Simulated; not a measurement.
# Charge transition levels of an added B started as a split pair with a N atom in zincblende BN

Supercell of 65 atoms (a = 7.212 Å, b = 7.212 Å, c = 7.212 Å, α = 90.00°, β = 90.00°, γ = 90.00°), the single k point (¼, ¼, ¼) without its symmetry partners, the program with PAW and plane waves, without spin–orbit coupling. Each charge state was relaxed with PBEsol; where several starts ran, each row takes the lowest. The valence top and gap of the host come from its small cell on a dense mesh, with the band extrema sought between the mesh points, lined up by the mean potential. Energies hold the monopole and alignment terms (assumed dielectric constant 7.1) and put the Fermi level at the host's valence top.

PBEsol (host gap 4.30 eV):

```
charge  energy less that of q = +2 (eV)  moment (μB)  nearest atoms to the placed atom or the middle of the vacant sites (Å)
    +2                            0.000          1.0                                          N 1.48, N 1.49, N 1.49, B 1.72
     0                            4.499          1.0                                          B 1.43, N 1.44, N 1.50, B 2.00
```

Where do the PBEsol transition levels lie? A level (q/q′) is [E(q′) − E(q)]/(q − q′).

Among the charges computed, from the valence top: (+2/0) at 2.25 eV, across charges that are missing here (it is a level only if those are never the lowest).

Each state relaxed from few starts and may have missed a lower structure; the structure can change with the charge, also beyond the atoms listed.

Of the two charge states computed, +2 is lower in energy for Fermi levels below 2.25 eV and the neutral state above, so the crossing lies near the middle of the PBEsol gap. The added boron thus acts as a donor towards p-type material, and its local bonding changes with charge. In the neutral state it has a B neighbour at 1.43 Å, very short for a B–B bond, which suggests a pair squeezed by the stiff lattice and strengthened by electrons in B–B bonding orbitals. With two electrons removed, the nearest B is at 1.72 Å, typical of a single bond, and three N atoms lie closer, as expected for an electron-poor boron seeking nitrogen donors.

Both states have an odd electron count, consistent with one unpaired spin each. The missing +1 state has an even count and could gain energy by pairing, so negative-U behaviour can't be inferred. The host gap is well below experiment, as is usual for a semilocal functional, so the crossing's place in the true gap remains uncertain.

Run times: 4 of the runs behind this (inputs of 2 to 65 atoms) needed 0.5 to 90 s of wall time each, on 2 to 8 threads of AMD EPYC 7R13 or Arm Neoverse V2 (where recorded), plus one NVIDIA GB300 or H100 GPU for 2 of the runs. For example: PBEsol single point (2 runs, 2 to 12 atoms), 0.5 to 3.6 s each on 7 to 8 threads, plus one NVIDIA GB300 GPU for one of the runs; PBEsol relaxation (65 atoms), 90 s on 7 threads. Launch command of the longest: `dft run in.yaml --threads 7 --pin off --max-ram 13300MiB --runs-dir r --events-out ev --progress --plain`. Each time covers all that its run computed. Some machines were shared with other jobs. The program was a development build.
